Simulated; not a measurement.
A MoS2 bilayer, stacking AA was relaxed with 3 functionals in a PAW code, cell and atoms free, the symmetry of the start kept (meshes: PBE-D3(BJ) 12×12×1, r2SCAN+rVV10 12×12×1, PBE-D4 12×12×1). These are computed values for a spin-unpolarised cell that may be hypothetical; none is a measurement.

The PBE-D4 result:
```
CELL_PARAMETERS angstrom
3.15376 0.00000 0.00000
-1.57688 2.73123 0.00000
0.00000 0.00000 43.38004
ATOMIC_POSITIONS crystal
Mo 0.33333 0.66667 0.24552
S 0.66667 0.33333 0.28160
S 0.66667 0.33333 0.20942
Mo 0.33333 0.66667 0.39994
S 0.66667 0.33333 0.43604
S 0.66667 0.33333 0.36386
```
The sheet repeats along a and b alone.

The sheet's in-plane cell has a = 3.154 Å, b = 3.154 Å (γ = 120.0°), and its outermost atoms lie 9.83 Å apart along the normal. Mo has 6 S at 2.40 Å; S has 3 Mo at 2.40 Å.

Problem. What lattice does r2SCAN+rVV10 give?

Solution. a = 3.172 Å; the area differs by +1.1 % from PBE-D4's. Mo has 6 S at 2.40 Å; S has 3 Mo at 2.40 Å.

Problem. How does the cell change with PBE-D3(BJ)?

Solution. a = 3.152 Å; the area differs by -0.1 % from PBE-D4's. Mo has 6 S at 2.40 Å; S has 3 Mo at 2.40 Å.

Wall time of the runs with 6 atoms in the input: PBE band structure, 10 s; PBE-D4 relaxation, 22 s; PBE-D3(BJ) relaxation, 50 s; r2SCAN+rVV10 relaxation, 1.8 min. They ran on 4 threads of Arm Neoverse V2. Each time covers all that its run computed. The hosts were shared with other jobs. The program was a development build.
